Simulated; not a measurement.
**Relaxing platinum (bcc)**

Theory: DFT, r2SCAN, plane waves (500 eV) with PAW, scalar-relativistic. The PAW files were generated under PBE, with cores re-solved for the functional.

k-point mesh 14×14×14, Fermi-Dirac smearing 0.1 eV, no spin polarisation. Cell and atoms relax.

Starting structure:

```yaml
crystal:
  lattice:
    - [-1.5568832667, 1.5568832667, 1.5568832667]
    - [1.5568832667, -1.5568832667, 1.5568832667]
    - [1.5568832667, 1.5568832667, -1.5568832667]
  atoms:
    - { symbol: Pt, position: [0.0, 0.0, 0.0] }
hamiltonian:
  xc: r2scan
  pseudopotentials:
    kind: paw
    paw:
      Pt: "pseudopotentials/Pt.paw"
basis:
  ecutwfc: 500
  fft_grid_basis: typed
kpoints:
  mp_grid: { grid: [14, 14, 14], shift: [0, 0, 0] }
magnetization:
  spin_polarized: false
scf:
  occupations: { method: fermi_dirac, width: 0.1 }
relax:
  max_steps: 60
  f_tol: 0.01
  cell: {}
```

Q: The pressure at the start is 7.2 GPa. By how much does the volume change?

A: From 15.09 to 15.49 Å³ per atom, 2.6 %. The final cell has a = 3.141 Å.

Q: How much energy does the relaxation gain?

A: 8.7 meV per atom.

Cost: the r2SCAN relaxation behind this took 23 s of wall time on one thread of Intel Xeon Platinum 8259CL (Skylake/Cascade Lake). The command was `dft run input.yaml --threads 1 --pin off --max-ram 3584MiB --backend cpu --events-out ev --progress --plain --runs-dir out`. The host was shared with other jobs. The program was a development build.
